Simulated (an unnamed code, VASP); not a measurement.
# AlRu: VASP beside the unnamed code

```
CELL_PARAMETERS angstrom
4.20021 0.00000 0.00000
0.00000 5.14419 0.00000
0.00000 0.00000 20.06250
ATOMIC_POSITIONS crystal
Ru 0.00000 0.98323 0.35333
Ru 0.50000 0.68865 0.40300
Ru 0.00000 0.33103 0.47067
Ru 0.50000 0.00230 0.52933
Ru 0.00000 0.64468 0.59700
Ru 0.50000 0.35011 0.64667
Al 0.00000 0.47690 0.35063
Al 0.50000 0.18592 0.40719
Al 0.00000 0.82700 0.47368
Al 0.50000 0.50633 0.52632
Al 0.00000 0.14742 0.59281
Al 0.50000 0.85643 0.64937
```

Alike in both runs: functional PBE; k mesh 10 × 8 × 1; occupations methfessel-paxton of order 1, width 0.1 eV; no spin polarisation.

The unnamed code relaxed the structure, and its values are those at the end. VASP's run is a single point on that final structure, the one shown.

|  | VASP | unnamed code |
| --- | --- | --- |
| version | VASP 6.6.1 | unnamed code |
| potentials or method | VASP PAW PBE potentials, release 64 (Ru_pv, Al) | scalar-relativistic, plane waves, PAW |
| plane-wave cutoff (eV) | 520 | 420 |
| valence electrons in the cell | 102 | 114 |

VASP gave:

```
gap on the k mesh at the Fermi level (eV) : none
rms of the force components (eV/Å)        : 0.005
```

Q: Which values does the unnamed code return?

A: gap on the k mesh at the Fermi level (eV): none; rms of the force components (eV/Å): 0.004.

A gap of «none» marks a metal or a gap that the smearing closes. With one functional, cell and mesh, what is left measures potentials, basis and numerics. The two sets of potentials don't hold the same shells in valence. The unnamed code warned: «xc_potential_rough_in_thin_density».

Run times:

- unnamed code: 87 s of wall time on 4 threads of an Intel Xeon 6975P-C (Granite Rapids), started by `dft run input.yaml --threads 4 --pin off --max-ram 10240MiB --backend cpu --events-out ev --progress --plain --runs-dir out`.

Each run was timed once on a shared host, so it is rough. The unnamed code's time covers its whole relaxation, of 7 steps. The unnamed code was a development build.
